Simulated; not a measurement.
**Calculated with an electronic-structure code: LaS, relaxation**

Input:

```yaml
crystal:
  lattice:
    - [0.0, 2.844997, 2.844997]
    - [2.844997, 0.0, 2.844997]
    - [2.844997, 2.844997, 0.0]
  atoms:
    - { symbol: S, position: [0.0, 0.0, 0.0] }
    - { symbol: La, position: [0.5, 0.5, 0.5] }
  symmetry: { tolerance: 0.0003 }
kpoints:
  mp_grid: { grid: [6, 6, 6], shift: [0, 0, 0] }
magnetization:
  spin_polarized: false
scf:
  occupations: { method: fermi_dirac }
hamiltonian:
  pseudopotentials: { kind: paw }
  xc: pbe
  hubbard: { sites: [{ species: La, l: f, u_eff: 8.0 }], double_counting: fll }
basis:
  ecutwfc: 420
output:
  forces: true
  stress: true
  eigenvalues: true
  write_density: true
  write_potential: true
  elf: true
  volumetric_format: npy
relax:
  max_steps: 40
  cell: {}
```

Launch command:

```bash
dft run input.yaml --threads 1 --pin off --max-ram 2560MiB --backend cpu --events-out ev --progress --plain --runs-dir out
```

Origin of the cell: a known structure type with other elements, at an estimated volume, so it need not be a known compound.

The smearing width isn't typed, so it takes its default of 0.1 eV.

Output (shortened):

```
SCF iter   1: F=—  HF=-7155.845484 eV  Δρ=2.32e-2  dr2=1.78e-1
SCF iter   2: F=—  HF=-7155.820113 eV  Δρ=1.32e-2  dr2=5.71e-2
SCF iter   3: F=—  HF=-7155.809393 eV  Δρ=2.40e-3  dr2=3.57e-3
SCF iter   4: F=—  HF=-7155.809623 eV  Δρ=7.08e-4  dr2=3.30e-4
SCF iter   5: F=—  HF=-7155.809648 eV  Δρ=1.06e-4  dr2=3.83e-6
SCF iter   6: F=—  HF=-7155.809654 eV  Δρ=2.26e-5  dr2=1.85e-7
SCF iter   7: F=-7155.809655 eV  HF=-7155.809655 eV  Δρ=4.36e-6  dr2=8.90e-9
relax step   1: F+E_penalty+E_count = -7155.809655 eV  Δ(F+E_penalty+E_count) = +0.000e0 eV  max|allowed force component| = 0.0 eV/Å  Δτ_max = 0.0000 Å  P = +12.622 GPa  Ω = 46.055 Å³  (7 SCF […]
relax step   2: F+E_penalty+E_count = -7156.016999 eV  Δ(F+E_penalty+E_count) = -2.073e-1 eV  max|allowed force component| = 0.0 eV/Å  Δτ_max = 0.0000 Å  P = -1.472 GPa  Ω = 53.124 Å³  energy […]
relax step   3: F+E_penalty+E_count = -7156.021694 eV  Δ(F+E_penalty+E_count) = -4.695e-3 eV  max|allowed force component| = 0.0 eV/Å  Δτ_max = 0.0000 Å  P = -0.296 GPa  Ω = 52.286 Å³  energy […]
relax step   4: F+E_penalty+E_count = -7156.021886 eV  Δ(F+E_penalty+E_count) = -1.923e-4 eV  max|allowed force component| = 0.0 eV/Å  Δτ_max = 0.0000 Å  P = +0.010 GPa  Ω = 52.080 Å³  energy […]
relax step   5: F+E_penalty+E_count = -7156.022235 eV  Δ(F+E_penalty+E_count) = -3.490e-4 eV  max|allowed force component| = 0.0 eV/Å  Δτ_max = 0.0000 Å  P = +0.023 GPa  Ω = 52.080 Å³  stress off target by 2.34e-2 GPa […]
SCF 5 converged in 5 iterations: F = -7156.022235 eV  dr2 = 6.09e-12
basis re-selected at this cell: Δ(F+E_penalty+E_count) = -3.490e-4 eV, ΔP = +0.013 GPa vs the last step (what re-selecting the basis moved, of the pressure what is left beyond the Pulay corre […]
SCF converged after 5 iterations
Free energy (F): -7156.022235 eV
Harris-Foulkes:  -7156.022235 eV  (|F-HF|=3.64e-12)
Internal energy: -7156.002983 eV  (E = F + TS)
E sigma→0 (E₀):  -7156.012609 eV
Entropy (-TS):   -0.019252 eV (-9.626 meV/atom)
Fermi energy:    11.612765 eV
--- Per-component energies (eV) ---
  E_band       = -30.926404
  E_kinetic    = 300.910129
  E_local      = -402.737322  (includes V_loc(G=0)·N_el)
  E_nonlocal   = 120.927848
  E_hartree    = 126.944615
  E_xc         = -238.306128
  E_vxc        = -237.445969  (∫ρ·V_xc dr)
  E_hubbard    = 0.267351  (on-site DFT+U / exact-exchange correction)
  E_vhub       = 0.265737  (the Hubbard potential's part of the band-sum identity)
  E_paw        = -6015.048669  (= ΣΔE_a)
  E_vpaw       = -66.736036  (= ΣTr[D̂ρ^β])
  E_aug_tail   = 0.000002  (compensation charges beyond the density's cutoff)
  E_ewald      = -1048.960809
  E_smearing   = -0.019252  (= −TS)
  Σ components = -7156.022235   (vs F -7156.022235, Δ=0.00e0)
--- Forces (eV/Å), atoms counted from 1 ---
  atom   1  S      0.000000     0.000000     0.000000
  atom   2  La     0.000000    -0.000000     0.000000
  max |Σ_I F_I| component: 0.0 eV/Å
--- Stress (GPa, compression-positive) ---
        0.023450       0.000000      -0.000000
       -0.000000       0.023450       0.000000
       -0.000000       0.000000       0.023450
  P = ⅓ Tr σ = 0.0234 GPa (0.234 kbar)
Occupation matrices written to <dir>
--- Relaxed structure (4 steps of the walk, 4 accepted, 1 SCFs on fresh bases) ---
  F+E_penalty+E_count = -7156.022235 eV   max|allowed force component| = 0.0 eV/Å   (the final SCF, on the basis selected at the relaxed cell)
  cell:  # Å, volume = 52.0797 Å³
    - [0.0, 2.964008, 2.964008]
    - [2.964008, 0.0, 2.964008]
    - [2.964008, 2.964008, 0.0]
  atoms:
    - { symbol: S, position: [0.0, 0.0, 0.0] }
    - { symbol: La, position: [0.5, 0.5, 0.5] }
```

Caveats: no moments, though an odd count or open d shells may carry them; no spin-orbit coupling, though heavy elements are present; the k mesh is coarse if the cell is a metal; the relaxation held the start's symmetry, so the end may be a saddle point.

Time: 6.5 s on 1 thread of Intel(R) Xeon(R) Platinum 8375C CPU @ 2.90GHz (Ice Lake) (shared host), peak memory 0.4 GiB, from the program's own first density.
